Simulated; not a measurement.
## Ionic part of the dielectric constant of YScO3, mode by mode

Method: DFT PBE, scalar-relativistic, plane waves, PAW. Cutoff 420 eV, 6×6×6 k-points (Γ-centred), fixed occupations. No spin polarisation. Phonons by linear response, acoustic sum rule imposed.

Space group R3c (No. 161), trigonal, a = 5.586 Å, c = 14.525 Å. Y has 6 O at 2.25–2.36 Å, 4 Sc at 3.17–3.31 Å, 6 O at 3.54–3.65 Å and 3 Sc at 3.63 Å; around Sc lie 3 O at 2.07 Å, 3 O at 2.21 Å, 4 Y at 3.17–3.31 Å and 3 Y at 3.63 Å; O is surrounded by 1 Sc at 2.07 Å, 1 Sc at 2.21 Å and 2 Y at 2.25–2.36 Å.

The cell was found from a structure generator's guess, not taken from experiment.

The primitive cell has V = 130.84 Å³ and ε∞,yy = 4.584. Each polar mode adds Δε = (4.92064×10⁷/V)·S/ν² along y, with S its oscillator strength in e²/amu, ν in cm⁻¹ and V in Å³.

Problem. From these modes, find each Δε and ε0,yy.
| ν (cm⁻¹) | S_yy (e²/amu) |
| --- | --- |
| 188.27 | 0.00051 |
| 230.15 | 0.226 |
| 262.76 | 0.5424 |
| 283.10 | 1.16 |
| 307.73 | 0.4235 |
| 350.81 | 1.112 |
| 413.83 | 0.2158 |
| 445.43 | 0.1788 |
| 481.57 | 0.00559 |

Solution.
```csv
ν (cm⁻¹),Δε
188.27,0.01
230.15,1.60
262.76,2.95
283.10,5.44
307.73,1.68
350.81,3.40
413.83,0.47
445.43,0.34
481.57,0.01
```

The sum is 15.90, so ε0,yy = 20.48; the run's tensor has 20.49.

Time and hardware: the PBE phonon run behind this took 25 min (wall time) on one thread of AMD EPYC 7R43 (Zen 3), with a peak memory of 1.9 GiB. Command: `dft run input.yaml --threads 1 --pin off --max-ram 2560MiB --backend cpu --events-out ev --progress --plain --runs-dir out`. The host was shared with other jobs. The program was a development build.
